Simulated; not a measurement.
Relaxing manganese (diamond)

The calculation used DFT, BLYP, plane waves (420 eV) with PAW, scalar-relativistic. The PAW files were generated under PBE, with cores re-solved for the functional.

k-point mesh 11×11×11, Fermi-Dirac smearing 0.05 eV, starting moments 3.00 ×2 μB. Cell and atoms relax.

Starting structure:

```yaml
crystal:
  lattice:
    - [0.0, 2.5125686141, 2.5125686141]
    - [2.5125686141, 0.0, 2.5125686141]
    - [2.5125686141, 2.5125686141, 0.0]
  atoms:
    - { symbol: Mn, position: [0.125, 0.125, 0.125], spin: 3.0 }
    - { symbol: Mn, position: [0.875, 0.875, 0.875], spin: 3.0 }
hamiltonian:
  xc: blyp
  pseudopotentials:
    kind: paw
    paw:
      Mn: "pseudopotentials/Mn.paw"
basis:
  ecutwfc: 420
  fft_grid_basis: typed
kpoints:
  mp_grid: { grid: [11, 11, 11], shift: [0, 0, 0] }
magnetization:
  spin_polarized: true
scf:
  occupations: { method: fermi_dirac, width: 0.05 }
relax:
  max_steps: 60
  f_tol: 0.01
  cell: {}
```

Problem. What cell does the relaxation end in?

Solution. Fd-3m with a = 5.015 Å; 15.77 Å³ per atom against 15.86 at the start (-0.6 %).

Problem. How much energy does the relaxation gain?

Solution. 0.2 meV per atom.

Problem. Which magnetic state does it end in?

Solution. non-magnetic.

Timing: the BLYP relaxation behind this (2 atoms in its input) took 11 s (wall time) on 2 threads (processor not recorded). The program was a development build.
